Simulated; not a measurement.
# From TbSb to SmSb

These are results of DFT PBE, scalar-relativistic, plane waves, PAW, and for the lanthanide a 4f-in-core norm-conserving potential, not measurements. All cells share a 690 eV cutoff and Γ-centred k meshes spaced about 0.3 Å⁻¹ or finer (0.25 for metals, 2π included). No spin polarisation.

Formation energies are uncorrected and refer to the elements' standard structures at the same level.

TbSb in the rock salt type (Fm-3m (No. 225); COD) has a = 6.214 Å, 30.00 Å³/atom, shortest distance 3.11 Å (Tb–Sb), formation energy -1.16 eV/atom, no gap on its mesh:

```
Tb Sb
1.0
     0.00000    3.10717    3.10717
     3.10717    0.00000    3.10717
     3.10717    3.10717    0.00000
Tb Sb
1 1
Direct
  0.50000 0.50000 0.50000
  0.00000 0.00000 0.00000
```

**Question.** The element Sm takes the place of Tb, and the cell is relaxed in the same type. What changes?

**Answer.** SmSb (COD) has a = 6.305 Å, 31.34 Å³/atom, shortest distance 3.15 Å (Sm–Sb), formation energy -1.19 eV/atom, no gap on its mesh. The volume per atom changes by +4.5 % and the formation energy by -0.03 eV/atom (from unrounded values). The covalent radius goes from 1.94 Å (Tb) to 1.98 Å (Sm), a change of +0.04 Å, and the nearest contact of that site goes from 3.11 Å (Tb–Sb) to 3.15 Å (Sm–Sb); the electronegativity goes from 1.10 to 1.17.

```cif
data_structure
_symmetry_space_group_name_H-M 'P 1'
_symmetry_Int_Tables_number 1
_cell_length_a 4.4587
_cell_length_b 4.4587
_cell_length_c 4.4587
_cell_angle_alpha 60.000
_cell_angle_beta 60.000
_cell_angle_gamma 60.000
_cell_volume 62.68
loop_
_atom_site_label
_atom_site_type_symbol
_atom_site_fract_x
_atom_site_fract_y
_atom_site_fract_z
_atom_site_occupancy
Sm1 Sm 0.50000 0.50000 0.50000 1
Sb1 Sb 0.00000 0.00000 0.00000 1
```

These runs have no spin–orbit coupling, which can matter for Sb. A negative formation energy doesn't yet make a cell stable against other compositions. Some candidate types were left out of the draw beforehand, so a known form may be missing.

The lanthanide is trivalent by construction, without f bands, f moments or other valences. The reference runs of the other elements, and any phases without the lanthanide, used 420 eV, which shifts energies against them by under 10 meV/atom. The lanthanide's reference is the lowest of its hcp, dhcp and fcc cells.
